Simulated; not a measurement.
# ThSb: the cost of one run

Computed with an electronic-structure code (DFT PBEsol, scalar-relativistic, plane waves, PAW, unless a step's input says otherwise).

41 further runs of the same task are left out: 41 set aside as unsound or not needed.

## (1) Starting point

The structure is cubic, space group Fm-3m (No. 225). Conventional cell: a = 6.294 Å, b = 6.294 Å, c = 6.294 Å, α = 90.00°, β = 90.00°, γ = 90.00°. Around Th (site symmetry m-3m) lie 6 Sb at 3.15 Å. Sb (site symmetry m-3m) is surrounded by 6 Th at 3.15 Å.

Coordinates:

```cif
data_structure
_symmetry_space_group_name_H-M 'Fm-3m'
_symmetry_Int_Tables_number 225
_cell_length_a 6.2942
_cell_length_b 6.2942
_cell_length_c 6.2942
_cell_angle_alpha 90.000
_cell_angle_beta 90.000
_cell_angle_gamma 90.000
_cell_volume 249.36
loop_
_atom_site_label
_atom_site_type_symbol
_atom_site_symmetry_multiplicity
_atom_site_Wyckoff_symbol
_atom_site_fract_x
_atom_site_fract_y
_atom_site_fract_z
_atom_site_occupancy
Th1 Th 4 b 0.50000 0.00000 0.00000 1
Sb1 Sb 4 a 0.00000 0.00000 0.00000 1
```

This cell was relaxed beforehand with the same method: volume 31.17 Å³/atom, gap on the mesh none (metal).

## (2) The scan

The energy is mapped over volume and the cell's shape.

The axes are (1) volume per atom: 9 values from 30.38 to 36.71 Å³; (2) c/a of the conventional cell: 9 values from 0.923 to 1.083.

Nothing else is relaxed (symmetry fixes all fractional coordinates). Energies count from the relaxed crystal. Points are written as (first, second).

## (3) Point (31.17 Å³, 1.041)

The input, input.yaml:

```yaml
crystal:
  lattice:
    - [0.0, 3.1053309845, 3.2323390218]
    - [3.1053309845, 0.0, 3.2323390218]
    - [3.1053309845, 3.1053309845, 0.0]
  atoms:
    - { symbol: Th, position: [0.5, 0.5, 0.5] }
    - { symbol: Sb, position: [0.0, 0.0, 0.0] }
basis:
  ecutwfc: 420
kpoints:
  mp_grid: { grid: [14, 14, 14] }
hamiltonian:
  xc: pbesol
scf:
  occupations: { method: gaussian, width: 0.15 }
output:
  forces: true
  stress: true
  eigenvalues: true
```

Run with:

```
$ dft run input.yaml --threads 2 --pin off --max-ram 5120MiB --backend cpu --events-out ev --progress --plain --runs-dir out
```

**Question.** How long does this run take on 2 threads of Arm Neoverse V1, shared host, and how much memory does it need?

About 8.4 s, with a peak of 0.52 GiB.
